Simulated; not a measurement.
All numbers below come from DFT PBE, scalar-relativistic, plane waves, PAW. Cutoff 420 eV, Γ-centred meshes of about 0.25 Å⁻¹ or finer for metals and 0.3 Å⁻¹ for insulators (2π included), Gaussian smearing. No spin polarisation.

Temperature and zero-point effects are left out.

Compare these two cells of Ta2PbO3, each relaxed at this level.

A.

```yaml
crystal:
  lattice:
    - [3.64911, 0.00000, 0.00000]
    - [-1.82456, 3.16022, 0.00000]
    - [0.00000, 0.00000, 7.66946]
  atoms:
    - { symbol: Ta, position: [0.66667, 0.33333, 0.61659] }
    - { symbol: Ta, position: [0.33333, 0.66667, 0.38341] }
    - { symbol: Pb, position: [0.00000, 0.00000, 0.00000] }
    - { symbol: O, position: [0.66667, 0.33333, 0.33446] }
    - { symbol: O, position: [0.33333, 0.66667, 0.66554] }
    - { symbol: O, position: [0.00000, 0.00000, 0.50000] }
```

B.

```yaml
crystal:
  lattice:
    - [2.60564, -4.67332, 0.00000]
    - [2.60564, 4.67332, 0.00000]
    - [-1.82654, 0.00000, 7.24388]
  atoms:
    - { symbol: Ta, position: [0.00000, 0.00000, 0.50000] }
    - { symbol: Ta, position: [0.35644, 0.64357, 0.50000] }
    - { symbol: Ta, position: [0.64357, 0.35644, 0.50000] }
    - { symbol: Ta, position: [0.50000, 0.50000, 0.00000] }
    - { symbol: Pb, position: [0.83274, 0.16726, 0.00000] }
    - { symbol: Pb, position: [0.16726, 0.83274, 0.00000] }
    - { symbol: O, position: [0.28423, 0.93465, 0.35493] }
    - { symbol: O, position: [0.06535, 0.71577, 0.64507] }
    - { symbol: O, position: [0.71577, 0.06535, 0.64507] }
    - { symbol: O, position: [0.93465, 0.28423, 0.35493] }
    - { symbol: O, position: [0.59953, 0.59953, 0.29037] }
    - { symbol: O, position: [0.40047, 0.40047, 0.70963] }
```

Question: Which would you expect to be lower, and how large is the difference?

Answer: B is lower, by 40 meV/atom. A has space group P-3m1 (No. 164), 14.7 Å³/atom and no gap on its mesh; B has space group C2/m (No. 12), 14.7 Å³/atom and no gap. Counting O atoms around Pb and Ta (those within 1.25 times the shortest such distance or 1.15 times the sum of covalent radii; a plus sign parts nearer from farther groups; the shortest distance is added where it is long for a bond; a slash parts the counts of unlike sites), A has Ta 7, Pb 6+2 from 3.3 Å and B has Ta 2/6, Pb 2 from 2.6 Å. Both come from trial cells of a structure search, whose lowest cell (Pm, 14.7 Å³/atom) lies 80 meV/atom below the lower of the two.

Spin–orbit coupling, which can matter for Pb and Ta, is left out. Trial moments fell under 0.15 μB along the way in P-3m1 and C2/m; another start might hold them. With atoms moved at random, A (by 67 meV/atom) fell into a lower structure. B had no clear such test and can be a saddle point. Some types were kept out of the candidates beforehand, so the set may lack a known form.

Wall time of the runs with 6 to 12 atoms in the input, where recorded: PBE single point (3 runs), 3.3 to 24 s each; PBE cell relaxation (2 runs), 29 s to 5.6 min each. They ran on one thread of AMD EPYC 9R45 (Zen 5). Launch command: `dft run input.yaml --threads 1 --pin off --max-ram 2560MiB --backend cpu --events-out ev --progress --plain --runs-dir out`. The times give a sense of scale, and aren't a controlled comparison. The hosts were shared with other jobs. The program was a development build.
